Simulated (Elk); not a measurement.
## A metal with nuclear charge 46.00 (Pd)

Elk 11.2.3 (with local patches), all-electron APW+lo, PBE, scalar-relativistic bands, R·Kmax = 7.5, lmax = 8, energies extrapolated to zero smearing, Fermi–Dirac smearing of 0.054 eV, spheres of 2.33 bohr, meshes bcc 18×18×18, fcc 17×17×17, hcp 16×16×9; all structures at 13.53 Å³/atom, hcp at c/a = 1.62. For eight real non-magnetic metals such differences agreed with a second LAPW code within 2 meV/atom on the same meshes, but the meshes themselves leave up to 10 meV/atom. N(EF) comes from the interpolated density of states. The volume was set, not relaxed.

Task: Which structure is lowest at this volume?

Result: fcc, 47 meV/atom below hcp:

```json
{"structure": "bcc", "E − E(bcc, no spin) (meV/atom)": "0.0", "N(EF), interpolated DOS (states/eV/atom)": "1.10"}
{"structure": "fcc", "E − E(bcc, no spin) (meV/atom)": "-56.2", "N(EF), interpolated DOS (states/eV/atom)": "1.82"}
{"structure": "hcp", "E − E(bcc, no spin) (meV/atom)": "-9.2", "N(EF), interpolated DOS (states/eV/atom)": "1.96"}
```

Run times: 3 timed runs behind this took 19 to 50 s of wall time each, on one thread of Arm Neoverse V1. Launch command: `OMP_NUM_THREADS=1 elk`. The hosts were shared with other jobs, which can slow a run.
